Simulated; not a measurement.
Input and command of a calculation (plane waves; scalar-relativistic PAW potentials unless the input names others):

```yaml
crystal:
  lattice:
    - [2.5088313642, 0.0, 0.0]
    - [-1.2544156821, 2.1727116952, 0.0]
    - [0.0, 0.0, 32.6]
  atoms:
    - { symbol: B, position: [0.3333333333, 0.6666666667, 0.4445494094] }
    - { symbol: "N", position: [0.6666666667, 0.3333333333, 0.4445256827] }
    - { symbol: B, position: [0.3333333333, 0.6666666667, 0.5554505906] }
    - { symbol: "N", position: [0.6666666667, 0.3333333333, 0.5554743173] }
  periodic: [true, true, false]
basis:
  ecutwfc: 420
kpoints:
  mp_grid: { grid: [12, 12, 1] }
hamiltonian:
  xc: pbe
  dispersion: d3bj
  hubbard: { sites: [{ species: B, l: f, u_eff: 4.0 }] }
scf:
  occupations: { method: gaussian, width: 0.02 }
  max_iter: 80
output:
  forces: true
  eigenvalues: true
  stress: true
```

```bash
dft run input.yaml --threads 1 --pin off --max-ram 2560MiB --backend cpu --events-out ev --progress --plain --runs-dir out
```

Q: What will the program do with this input?

A: The program refuses it, because of a U on a shell that isn't there (hamiltonian.hubbard: not typed → {"sites": [{"species": "B", "l": "f", "u_eff": 4.0}]}). Without that key it is accepted.

Abridged log:
```
Error: inconsistent input (hamiltonian.hubbard.sites[].l, hamiltonian.hubbard.sites[].shell): the file of B doesn't list 4f, and it can't be added: PBE doesn't bind the shell 4f of the free atom, whose level lies at +1.10 eV. Type an atom or ion with it (hamiltonian.pseudopotentials.projection_atoms), take another file or name another shell
```